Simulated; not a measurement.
TlI in the zincblende structure, relaxed with r2SCAN, was run in a plane-wave code under altered settings. All numbers are computed, without spin polarisation but where a row says otherwise.

```
Tl I
1.0
     0.00000    3.94330    3.94330
     3.94330    0.00000    3.94330
     3.94330    3.94330    0.00000
Tl I
1 1
Direct
  0.00000 0.00000 0.00000
  0.25000 0.25000 0.25000
```

The base run's other keys:
```yaml
kpoints:
  mp_grid: { grid: [4, 4, 4] }
hamiltonian:
  xc: hse06
scf:
  occupations: { method: fixed }
  n_extra_bands: 4
```

It takes 11 iterations with 2421 plane waves at 420 eV and 8 k points, and leaves a mean stress of +0.20 GPa. The gap over this mesh is 3.317 eV. It ran on 4 threads of Arm Neoverse N1 (shared host).

Outcomes, with energy and stress as changes against the base:

| setting | outcome | ΔF (meV/atom) | Δ mean stress (GPa) | gap on the mesh (eV) | iterations | wall time |
| --- | --- | --- | --- | --- | --- | --- |
| PBE hybrid, exx coeff 0.15, omega 0.3 1/Å | converged | – | 0.0 | 2.928 | 9 | 25 s |
| PBE hybrid, exx coeff 0.75, unscreened | converged | – | 0.0 | 6.885 | 15 | 31 s |
| PBE hybrid, exx coeff 0.5, omega 0.3 1/Å | converged | – | 0.0 | 3.662 | 14 | 29 s |
| PBE hybrid, exx coeff 0.35, omega 0.3 1/Å | converged | – | 0.0 | 3.344 | 11 | 25 s |
| hamiltonian.dispersion: d3bj | converged, warned | -257 | 0.0 | 3.317 | 11 | 25 s |

A dash marks a value that wasn't obtained or can't be compared. Stress is positive in compression. The base took 26 s.

- PBE hybrid, exx coeff 0.15, omega 0.3 1/Å. That is 15 % exact exchange, screened with ω = 0.3 1/Å, against HSE06's 25 % screened at 0.208 1/Å. The mean stress moves by 0.0 GPa and the gap on the mesh by -0.389 eV (to 2.928). Totals of different functionals aren't comparable.
- PBE hybrid, exx coeff 0.75, unscreened. That is 75 % exact exchange, at all ranges, against HSE06's 25 % screened at 0.208 1/Å. The mean stress moves by 0.0 GPa and the gap on the mesh by +3.568 eV (to 6.885). Totals of different functionals aren't comparable.
- PBE hybrid, exx coeff 0.5, omega 0.3 1/Å. That is 50 % exact exchange, screened with ω = 0.3 1/Å, against HSE06's 25 % screened at 0.208 1/Å. The mean stress moves by 0.0 GPa and the gap on the mesh by +0.345 eV (to 3.662). Totals of different functionals aren't comparable.
- hamiltonian.dispersion: d3bj. The free energy moves by -257 meV an atom, the mean stress by 0.0 GPa and the gap on the mesh by 0.000 eV (to 3.317). A pairwise correction adds to energy, forces and stress and leaves the bands alone. Warned: dispersion switch in reach.

Spin-orbit coupling is left out; in compounds of Pb, Bi, Tl or Hg it can lower a gap by up to about 1 eV, split its edges or invert the bands.

The stress of a hybrid is loosely converged in these runs.

The meshes of the hybrids are coarse, so their gaps aren't converged to the digits shown.
